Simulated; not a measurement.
Computed with DFT PBE, scalar-relativistic, plane waves, PAW. Settings: cutoff 420 eV, Γ-centred meshes spaced at most about 0.3 Å⁻¹, and about 0.25 Å⁻¹ or finer for metals (2π included), Gaussian smearing. No spin polarisation.

Each guess is relaxed in cell and atoms at zero pressure, on a coarse mesh first where it starts far from rest and then on a converged one. The steps can't lower the symmetry of the start, but it can rise. Energies are static (0 K, no zero-point motion).

Two unrelaxed guesses for Cd2Se3:

A.

```
Cd Se
1.0
     5.10761    0.00000    0.00000
     0.00000    5.10761    0.00000
     0.00000    0.00000    5.10761
Cd Se
2 3
Direct
  0.50000 0.50000 0.50000
  0.00000 0.00000 0.00000
  0.50000 0.00000 0.00000
  0.00000 0.50000 0.00000
  0.00000 0.00000 0.50000
```

B.

```
Cd Se
1.0
     5.11682    0.00000    0.00000
     0.00000    5.11682    0.00000
     0.00000    0.00000    5.11682
Cd Se
2 3
Direct
  0.00000 0.00000 0.00000
  0.50000 0.50000 0.50000
  0.00000 0.50000 0.50000
  0.50000 0.00000 0.50000
  0.50000 0.50000 0.00000
```

Question: Which guess leads to the lower structure, and by how much?

Answer: Both fall into one structure. A: Pm-3m at 26.6 Å³/atom → Pm-3m at 28.7 Å³/atom; B: Pm-3m at 26.8 Å³/atom → Pm-3m at 28.7 Å³/atom. Conventional cell: a = 5.233 Å. Cd on its first site is surrounded by 12 Se at 3.70 Å (long contacts); Cd on its second site has 6 Se at 2.62 Å; around Se lie 2 Cd at 2.62 Å, 4 Cd at 3.70 Å and 8 Se at 3.70 Å.

Space group Pm-3m (No. 221). a = 5.233 Å, b = 5.233 Å, c = 5.233 Å, α = 90.00°, β = 90.00°, γ = 90.00°
| atom | site | symmetry | x | y | z |
| --- | --- | --- | --- | --- | --- |
| Cd | 1b | m-3m | 0.5000 | 0.5000 | 0.5000 |
| Cd | 1a | m-3m | 0.0000 | 0.0000 | 0.0000 |
| Se | 3d | 4/mm.m | 0.5000 | 0.0000 | 0.0000 |

Ends held by symmetry can be saddle points. This end isn't the lowest form computed: that has space group P-3m1 (No. 164) and lies 0.62 eV/atom below it. Even the lowest of the cells shown lies +0.44 eV/atom against the elements. Some structure types and database cells were kept out of the candidates from the start, so a known form may be missing.
